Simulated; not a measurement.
Wurtzite BeS, relaxed with r2SCAN. The symmetry is P6_3mc (No. 186, hexagonal); a = 3.434 Å, c = 5.660 Å in the conventional setting, 14.45 Å³ an atom. Be is surrounded by 4 S at 2.11–2.12 Å; S is surrounded by 4 Be at 2.11–2.12 Å.

```cif
data_structure
_symmetry_space_group_name_H-M 'P 1'
_symmetry_Int_Tables_number 1
_cell_length_a 3.4341
_cell_length_b 3.4341
_cell_length_c 5.6604
_cell_angle_alpha 90.000
_cell_angle_beta 90.000
_cell_angle_gamma 120.000
_cell_volume 57.81
loop_
_atom_site_label
_atom_site_type_symbol
_atom_site_fract_x
_atom_site_fract_y
_atom_site_fract_z
_atom_site_occupancy
Be1 Be 0.33333 0.66667 0.00051 1
Be2 Be 0.66667 0.33333 0.50051 1
S1 S 0.33333 0.66667 0.37449 1
S2 S 0.66667 0.33333 0.87449 1
```

The questions ask for values computed with an electronic-structure code on this geometry. These are computed values for a spin-unpolarised cell that may be hypothetical; none is a measurement.

Given (12×12×4 mesh): The PBE gap is indirect, 3.69 eV (Γ to K), below the direct gap of 5.10 eV at Γ.

(1) How does the gap change from PBE to LDA (12×12×4)?

(2) How does the gap change from PBE to HSE06 (6×6×4)?

(3) Estimate the gap with Hartree-Fock on 6×6×4.

(4) Order these levels by the gap that they give, smallest first.
A. r2SCAN
B. PBE0
C. HSE06
D. r2SCAN0
E. Hartree-Fock
F. PBE
G. DDH-PBE0
H. LDA

(5) What does G0W0@PBE with 428 empty bands, a screening cutoff of 220 eV and a 6×6×4 mesh give?

(6) Roughly how does the cost of the PBE0 run (6×6×4) compare with r2SCAN's (12×12×4)?

(7) How strongly does the crystal screen a field with clamped ions (PBE)?

(8) How do the levels compare, in gap and in cost?

Answers

(1) With LDA the valence top lies at Γ and the conduction bottom at K, 3.47 eV higher; the smallest vertical gap, at Γ, is 4.97 eV. The gap differs by -0.22 eV from PBE's.

(2) With HSE06 the valence top lies at Γ and the conduction bottom at K, 4.65 eV higher; the smallest vertical gap, at Γ, is 6.22 eV. The gap differs by +0.96 eV from PBE's.

(3) With Hartree-Fock the valence top lies at Γ and the conduction bottom at K, 11.02 eV higher; the smallest vertical gap, at M, is 13.03 eV. The gap differs by +7.33 eV from PBE's.

(4) H (3.47 eV), F (3.69 eV), A (4.09 eV), C (4.65 eV), G (4.96 eV), B (5.36 eV), D (5.60 eV), E (11.02 eV).

(5) 5.10 eV (PBE's gap over the path plus the quasiparticle shift read on the mesh). The quasiparticle gap on this mesh is 5.09 eV (Γ to K), against 3.69 eV from PBE: +1.40 eV. Renormalisation factors Z lie between 0.77 and 0.82. The G0W0 figures hold for the stated bands, cutoff and mesh and aren't extrapolated.

(6) About 6 times as much (90 core-seconds against 16 core-seconds, on 2 threads of Arm Neoverse V1 (shared host)).

(7) The electronic dielectric tensor ε∞ is 5.22 along x and y, 5.34 along z. Born charges, averaged over directions: Be +1.59, S -1.59 e.

(8) Taking G0W0@PBE (428 empty bands, 220 eV, 6×6×4), 5.10 eV, as the yardstick (a computed one, not at the basis limit), DDH-PBE0 comes nearest, -0.14 eV off, at about 8 times r2SCAN's cost; G0W0 itself took about 150 times r2SCAN's cost. The others: PBE0 +0.26, HSE06 -0.45, r2SCAN0 +0.50, r2SCAN -1.01, PBE -1.41, LDA -1.63, Hartree-Fock +5.92 eV. The yardstick's own error is a tenth of an eV or more. r2SCAN covers 42 % of the step from PBE to HSE06, while HSE06 needs about 6 times r2SCAN's cost (on a coarser mesh). Among these functionals the gap stays indirect.

The meshes of the hybrids are coarse, so their gaps aren't converged to the digits shown.
